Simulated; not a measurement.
Structure: AlGa2P3 as one 6-atom ordering (Imm2) on the zincblende lattice, at its r2SCAN minimum. It is orthorhombic, Imm2 (No. 44); a = 3.862 Å, b = 11.586 Å, c = 5.460 Å in the conventional setting, 20.36 Å³ an atom. Al has 4 P at 2.36–2.37 Å; P has 2 Al at 2.36 Å and 2 Ga at 2.37 Å; Ga has 4 P at 2.36–2.37 Å; P has 3 Ga at 2.36 Å and 1 Al at 2.37 Å.

```cif
data_structure
_symmetry_space_group_name_H-M 'Imm2'
_symmetry_Int_Tables_number 44
_cell_length_a 3.8622
_cell_length_b 11.5858
_cell_length_c 5.4601
_cell_angle_alpha 90.000
_cell_angle_beta 90.000
_cell_angle_gamma 90.000
_cell_volume 244.33
loop_
_atom_site_label
_atom_site_type_symbol
_atom_site_symmetry_multiplicity
_atom_site_Wyckoff_symbol
_atom_site_fract_x
_atom_site_fract_y
_atom_site_fract_z
_atom_site_occupancy
Al1 Al 2 a 0.00000 0.00000 0.99956 1
P1 P 2 b 0.50000 0.00000 0.74964 1
Ga1 Ga 4 d 0.50000 0.16691 0.50014 1
P2 P 4 d 0.00000 0.16677 0.25026 1
```

4 runs of a PAW code on this cell differ in the functional (and in the settings that go with it). Levels are in eV from each run's valence top; v1 is the last filled band, c1 the first empty one.

Run A, mean stress +0.4 GPa (compression positive):
```
point     v4     v3     v2     v1    c1    c2
    Γ  -1.93  -0.01   0.00   0.00  3.04  3.43
    X  -2.12  -1.98  -0.57  -0.39  2.28  2.73
   F₀  -2.65  -2.54  -2.52  -1.43  2.62  2.72
   Λ₀  -1.04  -0.95  -0.93  -0.87  2.70  2.85
```

Run B, mean stress +0.2 GPa (compression positive):
```
point     v4     v3     v2     v1    c1    c2
    Γ  -1.97  -0.01  -0.01   0.00  3.69  4.11
    X  -2.17  -2.03  -0.59  -0.40  2.94  3.39
   F₀  -2.69  -2.58  -2.56  -1.46  3.29  3.38
   Λ₀  -1.06  -0.97  -0.95  -0.89  3.36  3.50
```

Run C, mean stress 0.0 GPa (compression positive):
```
point     v4     v3     v2     v1    c1    c2
    Γ  -1.84  -0.01   0.00   0.00  2.61  2.97
    X  -2.04  -1.91  -0.54  -0.39  1.91  2.26
   F₀  -2.53  -2.43  -2.40  -1.37  2.19  2.32
   Λ₀  -0.99  -0.91  -0.91  -0.85  2.24  2.38
```

Run D, mean stress +2.1 GPa (compression positive):
```
point     v4     v3     v2     v1    c1    c2
    Γ  -1.76  -0.01   0.00   0.00  2.14  2.66
    X  -1.98  -1.86  -0.51  -0.37  1.63  1.97
   F₀  -2.43  -2.33  -2.30  -1.32  1.91  2.03
   Λ₀  -0.95  -0.88  -0.87  -0.81  1.95  1.99
```

**Question.** Match the runs to PBE, r2SCAN, HSE06, PBE0.

**Answer.** A is HSE06, B is PBE0, C is r2SCAN, D is PBE. In order of the gap: PBE 1.63, r2SCAN 1.91, HSE06 2.28, PBE0 2.94 eV.

No spin polarisation. The prototype was imposed, so other structures may be more stable.

The program warns that its thresholds are loose for a hybrid's stress.

Wall time of the runs with 6 atoms in the input: PBE band structure, 17 s on 2 threads; r2SCAN single point, 27 s on 2 threads; PBE relaxation, 69 s on 2 threads; r2SCAN relaxation, 72 s on 2 threads; PBE0 single point, 91 s on one NVIDIA H100 GPU, with 2 threads; HSE06 single point, 91 s on one NVIDIA H100 GPU, with 2 threads. They ran on 2 threads of AMD EPYC 7R13 (Zen 3), plus one NVIDIA H100 GPU for 2 of the runs. Each time covers all that its run computed. The hosts were shared, so the times are rough. The program was a development build.
